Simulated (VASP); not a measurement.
# Ga: electric field gradients, by spin-orbit coupling

Ga, I4/mmm (no. 139), 1 atom in the cell.

| Spin-orbit coupling | Vzz of Ga (V/Å²) | Time (s) |
|---|---|---|
| no | 30.10 | 36 |
| yes | 30.04 | 201 |

## Input of the first row

INCAR:
```
SYSTEM = Ga
  ALGO = Normal
  EDIFF = 1E-7
  ENCUT = 450
  GGA = PE
  ISMEAR = 1
  KPAR = 2
  LASPH = .True.
  LCHARG = .False.
  LEFG = .True.
  LREAL = .False.
  LWAVE = .False.
  NELM = 120
  PREC = Accurate
  QUAD_EFG = 171
  SIGMA = 0.1
```

KPOINTS:
```
k-points
0
Gamma
  22 22 22
```

POSCAR:
```
Ga
1.0
   -1.3843987196      1.3843987196      2.3112238365
    1.3843987196     -1.3843987196      2.3112238365
    1.3843987196      1.3843987196     -2.3112238365
Ga
1
Direct
    0.0000000000      0.0000000000      0.0000000000
```

Commands:
```
cat potpaw_PBE.64/Ga_d/POTCAR > POTCAR
mpirun -np 2 vasp_std > vasp.out
```

Changes of the last row against the first:
```
+ LSORBIT = True
+ MAGMOM = 3*0
+ GGA_COMPAT = False
- mpirun -np 2 vasp_std > vasp.out
+ mpirun -np 2 vasp_ncl > vasp.out
```

VASP 6.6.1 took 36 s on 2 cores (Intel Xeon Platinum 8375C @ 2.90GHz (Ice Lake)), a shared host.
